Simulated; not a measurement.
# SrO: the change of energy above lowest point and pressure with volume per atom

All results are calculated (development build). Equation of state of a cubic crystal from periodic Kohn-Sham density functional theory without spin; pressure of the converged LAPW basis.

Cell of the first row (space group Fm-3m, No. 225):
```
cell vectors (Å)
   0.0000     2.5264     2.5264
   2.5264     0.0000     2.5264
   2.5264     2.5264     0.0000
atoms (fractions of the cell vectors)
Sr  0.00000  0.00000  0.00000
O   0.50000  0.50000  0.50000
```

Settings of every row: formula SrO; structure type rock salt; functional r2SCAN; spin treatment none; k mesh 11x11x11; occupation method fermi-dirac; occupation width 0.1 eV; datasets all-electron LAPW; dirac inner shells no; nucleus point.

| row | volume per atom (Å³) | energy above lowest point (meV/atom) | pressure (GPa) |
| --- | --- | --- | --- |
| 1 | 16.126 | 20.75 | 6.746 |
| 2 | 16.651 | ? | ? |
| 3 | 17.177 | 0 | -0.043 |
| 4 | 17.703 | 4.58 | -2.674 |
| 5 | 18.229 | 17.12 | -4.901 |

Question: what energy above lowest point and pressure should row 2 give?

Worked fit of energy above lowest point. Take u = (V_r/V)^(2/3) − 1 with V_r = 17.44 Å³ an atom, which is twice the finite (Eulerian) strain; such expansions in the strain, on which the Birch-Murnaghan equation of state is built, carry the rest volume and the bulk modulus. The shown rows have u = 0.05361, 0.01018, -0.00993, -0.02907. Least squares give energy above lowest point = 1.196 − 227.29 × u + 11041.8 × u² meV/atom; a straight line predicts inner rows, each left out in turn, worse (root mean square 11 against 0.077 meV/atom). The rows lie off it by 0.00, -0.03, 0.04, -0.01. Its lowest point lies at u = 0.0103, or V = 17.17 Å³ an atom, and the curvature there gives the bulk modulus at fixed shape and fractions, B = (4/9)(1 + u)² E″(u)/V = 93.5 GPa. The withheld row has u = 0.03135, so the fit gives 1.196 − 227.29 × (0.03135) + 11041.8 × (0.03135)² = 4.92 meV/atom.

The calculation gave 4.82 meV/atom. The fit lies 0.10 meV/atom (2.1 % of the value, 0.48 % of the column's range) above it; its largest miss of a shown row is 0.04 meV/atom.

Worked fit of pressure. Take u = (V_r/V)^(2/3) − 1 with V_r = 17.44 Å³ an atom, which is twice the finite (Eulerian) strain; such expansions in the strain, on which the Birch-Murnaghan equation of state is built, carry the rest volume and the bulk modulus. The shown rows have u = 0.05361, 0.01018, -0.00993, -0.02907. Least squares give pressure = −1.4153 + 131.219 × u + 391.82 × u² GPa; a straight line predicts inner rows, each left out in turn, worse (root mean square 0.41 against 0.012 GPa). The rows lie off it by 0.001, -0.004, 0.006, -0.002 (root mean square 0.0038 GPa). The pressure vanishes at u = 0.0105, or V = 17.17 Å³ an atom, and there the bulk modulus at fixed shape and fractions is B = −V dP/dV = (2/3)(1 + u) dP/du = 93.9 GPa. The withheld row has u = 0.03135, so the fit gives −1.4153 + 131.219 × (0.03135) + 391.82 × (0.03135)² = 3.084 GPa.

The calculation gave 3.067 GPa. The fit lies 0.017 GPa (0.15 % of the column's range) above it; its largest miss of a shown row is 0.006 GPa.
